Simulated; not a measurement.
# LaPb$_{3}$ under several functionals and dispersion corrections (calculated)

Starting cell:

Space group Pm-3m (No. 221). a = 4.906 Å, b = 4.906 Å, c = 4.906 Å, α = 90.00°, β = 90.00°, γ = 90.00°
| atom | site | symmetry | x | y | z |
| --- | --- | --- | --- | --- | --- |
| La | 1a | m-3m | 0.0000 | 0.0000 | 0.0000 |
| Pb | 3c | 4/mm.m | 0.0000 | 0.5000 | 0.5000 |

Plane waves and PAW, scalar-relativistic (no spin–orbit coupling), 6×6×6 k-mesh. No spin polarisation. In the setting of the table the starting cell (space group Pm-3m) has 4.906 × 4.906 × 4.906 Å. Each functional was followed to zero pressure by scaling the cell, shape and atoms held, then fitted over four more volumes within ±4 % of it.

Order the functionals by equilibrium volume, smallest first.
A. revPBE + D3(BJ)
B. r2SCAN + D3(BJ)-ATM
C. r2SCAN + rVV10
D. BLYP
E. LDA

E (28.19 Å³/atom), A (28.98 Å³/atom), C (29.65 Å³/atom), B (29.80 Å³/atom), D (33.18 Å³/atom).

What are the cells and stiffnesses?


| functional | V0 (Å³/atom) | cell | B0 (GPa) | B′ from the pressures | gap on the mesh | cutoff (eV) |
| --- | --- | --- | --- | --- | --- | --- |
| LDA | 28.19 | 4.831 × 4.831 × 4.831 Å | 61 | 4.7 | zero (metallic on this mesh) | 420 |
| revPBE + D3(BJ) | 28.98 | 4.876 × 4.876 × 4.876 Å | 55 | 4.7 | zero (metallic on this mesh) | 420 |
| r2SCAN + D3(BJ)-ATM | 29.80 | 4.921 × 4.921 × 4.921 Å | 55 | 4.5 | zero (metallic on this mesh) | 500 |
| r2SCAN + rVV10 | 29.65 | 4.913 × 4.913 × 4.913 Å | 56 | 4.4 | zero (metallic on this mesh) | 500 |
| BLYP | 33.18 | 5.102 × 5.102 × 5.102 Å | 39 | 4.9 | zero (metallic on this mesh) | 420 |

The volumes span 17.7 %, from LDA to BLYP. The stiffness doesn't follow the volume steadily: stiffest LDA (61 GPa at 28.19 Å³/atom), softest BLYP (39 GPa at 33.18 Å³/atom), yet r2SCAN + rVV10 is stiffer than revPBE + D3(BJ) in a larger cell (56 against 55 GPa).

Caveats: the cell was built on a prototype listed for this compound, which may not be its ambient form.

Points behind the fit for revPBE + D3(BJ):

| V (Å³/atom) | E − Emin (meV/atom) | P (GPa) |
| --- | --- | --- |
| 27.818 | 8.59 | 2.47 |
| 28.398 | 2.06 | 1.17 |
| 28.977 | 0.00 | 0.00 |
| 29.557 | 1.92 | -1.04 |
| 30.136 | 7.39 | -1.96 |

Cost: 30 of the runs behind this (inputs of 4 atoms) took 1.3 to 5.8 s of wall time each (median 1.9 s), on 4 threads of Arm Neoverse V1. For example: LDA single point (6 runs), 1.3 to 1.5 s each; BLYP single point (6 runs), 1.7 to 2 s each. Launch command: `dft run input.yaml --threads 4 --pin off --max-ram 6144MiB --backend cpu --events-out ev --progress --plain --runs-dir out`. Each time covers all that its run computed. The hosts were shared with other jobs. The program was a development build.
